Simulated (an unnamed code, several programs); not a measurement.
MgO (NiAs type), relaxed with r2SCAN in the unnamed code (plane waves, PAW): the symmetry is P6_3/mmc (No. 194, hexagonal); a = 2.923 Å, c = 5.092 Å in the conventional setting, 9.42 Å³ an atom. Mg has 6 O at 2.11 Å; O has 6 Mg at 2.11 Å. The cell was then scaled with its shape and fractional coordinates held, which makes it stiffer than a relaxed compression. The structure was generated, not taken from experiment, and needn't be the ground state; spin polarisation is off.

```
V (Å³/atom)  E (meV/atom)
      8.855         19.10
      9.420          0.00
      9.702          4.04
      9.985         15.44
```

(1) Pass a cubic E = c₀ + c₁u + c₂u² + c₃u³, with u = V − 9.490 Å³, through these points.

(2) Where is the minimum, and what bulk modulus follows?

(3) Predict the energy and the pressure at the withheld volume, 9.137 Å³.

Results:

(1) c₀ = 0.25, c₁ = +7.269, c₂ = 52.077, c₃ = -9.6330 (meV and Å³).

(2) dE/du = 0 at u = -0.068, so V₀ = 9.42 Å³. B = V₀ d²E/dV² = 9.42 × (2c₂ + 6c₃u) = 9.42 × 108.112 = 1019 meV/Å³, and 1 meV/Å³ is 0.16022 GPa: 163 GPa. A third-order Birch-Murnaghan fit to all five points gives 9.42 Å³ and 162 GPa.

(3) With u = -0.353: E ≈ 4.60 meV and P = −dE/dV ≈ +5.30 GPa. The run gives 4.55 meV and, from its stress, +5.27 GPa.

Cost: 5 of the runs behind this (r2SCAN single point; inputs of 4 atoms) took 1.2 to 1.4 s of wall time each (median 1.2 s), on 2 threads of Intel Xeon Platinum 8488C (Sapphire Rapids). Launch command: `dft run input.yaml --threads 2 --pin off --max-ram 2764MiB --backend cpu --events-out ev --progress --plain --runs-dir out`. The hosts were shared, so the times are rough. The unnamed code was a development build.
